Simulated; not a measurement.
Kick test of a cell of YTiGeAs₃

It was reached by relaxing an invented guess, and it needn't be the stable form of this composition.

The calculation used an electronic-structure code, DFT PBE, scalar-relativistic, plane waves, PAW. Plane waves to 420 eV, a k mesh through Γ of 8×8×4 on the computed 6-atom cell and Gaussian smearing (0.10 eV); no spin polarisation.

The cell below (6 atoms, space group Cm (No. 8) when read loosely, P1 at 0.01 Å) is relaxed within its symmetry.

```
Y Ti Ge As
1.0
     3.87811    0.00068   -0.01331
     0.00111    4.00756   -0.01263
    -1.89529   -1.82473    8.36673
Y Ti Ge As
1 1 1 3
Direct
  0.29966 0.39854 0.71015
  0.63404 0.77840 0.37661
  0.97860 0.97970 0.06303
  0.78890 0.88614 0.68840
  0.12794 0.25405 0.36345
  0.48196 0.55397 0.06846
```

For the test a repeat of it with 12 atoms (edges 3.88, 4.01, 16.71 Å) was strained at random (σ = 1.5 % a component), the atoms were moved at random (σ = 0.15 Å), and all was relaxed again on a coarse 6×6×2 mesh (in the run’s order of axes) with 0.20 eV smearing, with no symmetry imposed.

The end has P1 (No. 1) at a tolerance of 0.01 Å; the cell shown is made exact in the group found at 0.05 Å.

Task: What happens?

Result: It returns, within 1 meV/atom of the unmoved cell on that mesh and with the same symmetry when read at 0.1 Å (P1 at 0.01 Å, so small strains and shifts remain). No instability shows in this cell; modes of other wave vectors, which need another repeat, aren't tested.

Wall-clock times, where recorded: PBE single point (12 atoms), 85 s; PBE cell relaxation (2 runs, 6 to 12 atoms), 8.5 to 16 min each. They ran on one thread of Intel Xeon at 2.7 GHz. Launch command: `dft run input.yaml --threads 1 --pin off --max-ram 2560MiB --backend cpu --events-out ev --progress --plain --runs-dir out`. This isn't a like-for-like benchmark. The hosts were shared with other jobs. The program was a development build.
